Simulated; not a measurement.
Theory: DFT PBE, scalar-relativistic, plane waves, PAW. All cells share a 420 eV cutoff and Γ-centred k meshes spaced at most about 0.3 Å⁻¹ (about 0.25 or finer for metals, 2π included). No spin polarisation.

These are static total energies at zero pressure.

Two forms of W4N were relaxed alike.

A. Space group Pm-3m (No. 221), cubic, a = 4.134 Å. W on a site of symmetry 4/mmm is surrounded by 2 N at 2.07 Å and 12 W at 2.92 Å; W on a site of symmetry m-3m is surrounded by 12 W at 2.92 Å; N has 6 W at 2.07 Å.

B. Space group C2/m (No. 12), monoclinic, a = 9.337 Å, b = 4.281 Å, c = 7.724 Å, β = 115.7°. Around W on its first site lie 2 N at 2.11–2.13 Å, 11 W at 2.82–3.13 Å, 1 W at 3.34 Å, 2 N at 3.50 Å and 1 W at 3.52 Å; W on its second site has 1 N at 2.14 Å and 12 W at 2.73–3.06 Å; W on its third site has 2 N at 2.15 Å and 12 W at 2.77–3.13 Å; around W on its fourth site lie 1 N at 2.10 Å, 12 W at 2.65–3.06 Å and 1 W at 3.52 Å; N is surrounded by 6 W at 2.10–2.15 Å and 1 N at 2.62 Å.

Question: Which is lower in energy, and by how much?

Answer: B is lower, by 127 meV/atom. A has space group Pm-3m (No. 221), 14.1 Å³/atom and no gap on its mesh; B has space group C2/m (No. 12), 13.9 Å³/atom and no gap. Origin: A, invented; B, invented, then shaken at random and relaxed again.

Spin–orbit coupling, which can matter for W, is left out. A magnetic state wasn't ruled out in cells without spin, among them Pm-3m. Cells relaxed within their symmetry can be saddle points.
